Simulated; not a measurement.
Th3N4

Method: PBE, scalar-relativistic; no spin polarisation; PAW, 420 eV, 8×8×8 k-mesh, Gaussian smearing of 0.05 eV; PAW files: the program's generated set soft_2.

```cif
data_structure
_symmetry_space_group_name_H-M 'R-3m:H'
_symmetry_Int_Tables_number 166
_cell_length_a 3.8787
_cell_length_b 3.8787
_cell_length_c 27.4808
_cell_angle_alpha 90.000
_cell_angle_beta 90.000
_cell_angle_gamma 120.000
_cell_volume 358.04
loop_
_atom_site_label
_atom_site_type_symbol
_atom_site_symmetry_multiplicity
_atom_site_Wyckoff_symbol
_atom_site_fract_x
_atom_site_fract_y
_atom_site_fract_z
_atom_site_occupancy
Th1 Th 3 a 0.00000 0.00000 0.00000 1
Th2 Th 6 c 0.33333 0.66667 0.88853 1
N1 N 6 c 0.33333 0.66667 0.79925 1
N2 N 6 c 0.66667 0.33333 0.71027 1
```

The start was a prototype's sites filled with these elements; the Crystallography Open Database holds the compound in this structure.

**Question.** Which orbitals make up the states within about 0.6 eV of each band edge?

**Answer.** Valence edge: N 2p 74 %, Th 5f 15 %. Conduction edge: Th 6d 47 %, Th 5f 38 %, N 2p 11 %. Shares are among the projected shells; the gap is 1.45 eV.

Density of states (tetrahedra, averaged over 0.4 eV; states/eV per cell of 7 atoms; energy in eV from the Fermi level; projections on Löwdin-orthogonalised atomic orbitals, summed over sites):

| E | total | Th 5f | N 2p | Th 6d | Th 7s | Th 6p |
| --- | --- | --- | --- | --- | --- | --- |
| -5.25 | 0.0 | 0.0 | 0.0 | 0.0 | 0.0 | 0.0 |
| -4.85 | 0.7 | 0.0 | 0.4 | 0.2 | 0.1 | 0.0 |
| -4.45 | 3.7 | 0.1 | 2.0 | 1.1 | 0.3 | 0.1 |
| -4.05 | 3.6 | 0.1 | 2.0 | 1.1 | 0.2 | 0.1 |
| -3.65 | 9.0 | 0.4 | 5.1 | 2.7 | 0.4 | 0.3 |
| -3.25 | 6.9 | 0.4 | 4.2 | 1.8 | 0.2 | 0.2 |
| -2.85 | 6.8 | 0.4 | 4.3 | 1.6 | 0.1 | 0.3 |
| -2.45 | 7.9 | 0.6 | 5.1 | 1.7 | 0.1 | 0.3 |
| -2.05 | 7.9 | 0.8 | 5.4 | 1.2 | 0.1 | 0.3 |
| -1.65 | 8.5 | 1.1 | 6.0 | 0.8 | 0.0 | 0.4 |
| -1.25 | 4.2 | 0.6 | 3.1 | 0.2 | 0.0 | 0.2 |
| -0.85 | 0.7 | 0.1 | 0.5 | 0.0 | 0.0 | 0.1 |
| -0.45 | 0.0 | 0.0 | 0.0 | 0.0 | 0.0 | 0.0 |
| -0.05 | 0.0 | 0.0 | 0.0 | 0.0 | 0.0 | 0.0 |
| 0.35 | 0.0 | 0.0 | 0.0 | 0.0 | 0.0 | 0.0 |
| 0.75 | 0.7 | 0.2 | 0.1 | 0.3 | 0.0 | 0.0 |
| 1.15 | 4.5 | 1.7 | 0.5 | 2.1 | 0.1 | 0.0 |
| 1.55 | 3.4 | 1.6 | 0.3 | 1.4 | 0.1 | 0.0 |
| 1.95 | 6.8 | 3.7 | 0.5 | 2.3 | 0.1 | 0.0 |
| 2.35 | 10.5 | 7.5 | 0.3 | 2.2 | 0.1 | 0.0 |
| 2.75 | 9.8 | 8.1 | 0.2 | 1.0 | 0.2 | 0.0 |
| 3.15 | 15.4 | 13.6 | 0.3 | 1.1 | 0.2 | 0.0 |
| 3.55 | 22.6 | 20.1 | 0.6 | 1.5 | 0.2 | 0.0 |
| 3.95 | 18.2 | 15.0 | 0.8 | 2.0 | 0.2 | 0.0 |
| 4.35 | 16.0 | 12.0 | 1.4 | 1.9 | 0.3 | 0.0 |
| 4.75 | 11.6 | 6.6 | 1.7 | 2.8 | 0.2 | 0.0 |

Formal charges Th⁴⁺, N³⁻ balance and leave closed shells on every ion, so a band insulator is expected, and the gap is 1.45 eV.

The conduction edge mixes several shells, so no single label fits the gap.

Semilocal functionals underestimate band gaps, commonly by a third or more. These numbers lack spin–orbit coupling.

Cost: a run of the PBE single point behind this (7 atoms in its input) needed 35 s on 4 threads of Arm Neoverse V2. The command was `dft run input.yaml --threads 4 --pin off --max-ram 6144MiB --backend cpu --events-out ev --progress --plain --runs-dir out`. The host was shared with other jobs. The program was a development build.
